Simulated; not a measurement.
## ZrS (rocksalt structure)

Level of theory: DFT, PBE, scalar-relativistic, no spin polarisation; plane waves to 420 eV with PAW datasets, Γ-centred 12×12×12 mesh, 0.05 eV Gaussian smearing. The datasets are the program's generated set soft_2.

```
Zr S
1.0
     0.00000    2.61341    2.61341
     2.61341    0.00000    2.61341
     2.61341    2.61341    0.00000
Zr S
1 1
Cartesian
  2.6134 2.6134 2.6134
  0.0000 0.0000 0.0000
```

The compound is reported in the structure type of the start.

The run above is the reference. The same cell was run again with other input settings; several of them aren't fit for production, so the rows show the settings' effect and aren't properties of the material.

| keys changed | outcome | ΔE (meV/atom) | P (GPa) | gap on the mesh (eV) | cell moment (μB) | largest force component (eV/Å) | SCF iterations | rough core-seconds | new warnings |
| --- | --- | --- | --- | --- | --- | --- | --- | --- | --- |
| none (reference) | converged | 0.0 | 0.0 | metal | – | 0.000 | – | – | – |
| scf.mixing.preconditioner: "local_kerker"; kpoints.mp_grid.grid: [12, 12, 12] → [10, 10, 10]; scf.occupations.method: "gaussian" → "cold"; scf.occupations.width: 0.05 → 0.025 | converged | -5.2 | 0.1 | metal | – | 0.000 | 5 | 1.9 | – |
| kpoints.mp_grid.grid: [12, 12, 12] → [18, 18, 18] | converged | -1.8 | 0.1 | metal | – | 0.000 | 6 | 7 | – |
| basis.ecutwfc: 420 → "36.7 Ry"; basis.xc_grid: 2 | converged | -0.3 | 0.0 | metal | – | 0.000 | 6 | 4 | – |
| accuracy: "high"; scf.occupations.method: "gaussian" → "cold" | converged | 0.1 | 0.0 | metal | – | 0.000 | 10 | 5 | – |
| scf.algorithm: "direct_min"; scf.mixing.algorithm: "msr1"; scf.mixing.beta: 0.3 | converged | 0.0 | 0.0 | metal | – | 0.000 | 4 | 7 | – |

ΔE is the energy with the smearing extrapolated to zero. It is left out where the change alters the Hamiltonian or the spin treatment. The varied runs start from atomic densities (corrected by the program's trained start where that serves), with the default search for lower states unless a row changes it.

What happens with these changes: hamiltonian.xc: "pbe" → "lda"?

outcome converged, P (GPa) -7.6, gap on the mesh (eV) metal, largest force component (eV/Å) 0.000, SCF iterations 6, rough core-seconds 2.7.

What happens with these changes: scf.occupations.width: 0.05 → null; scf.occupations.method: "gaussian" → "tetrahedron"?

outcome converged, ΔE (meV/atom) -1.2, P (GPa) 0.0, gap on the mesh (eV) metal, largest force component (eV/Å) 0.000, SCF iterations 5, rough core-seconds 3, new warnings band table not solved further; tetrahedron derivatives may miss energy slope.

2 further runs (cut off, refused for memory, with changed atoms or starts, or in doubt) are left out.

Hardware for the timed runs behind this: 4 threads of Arm Neoverse V1. The hosts were shared with other jobs. The program was a development build.
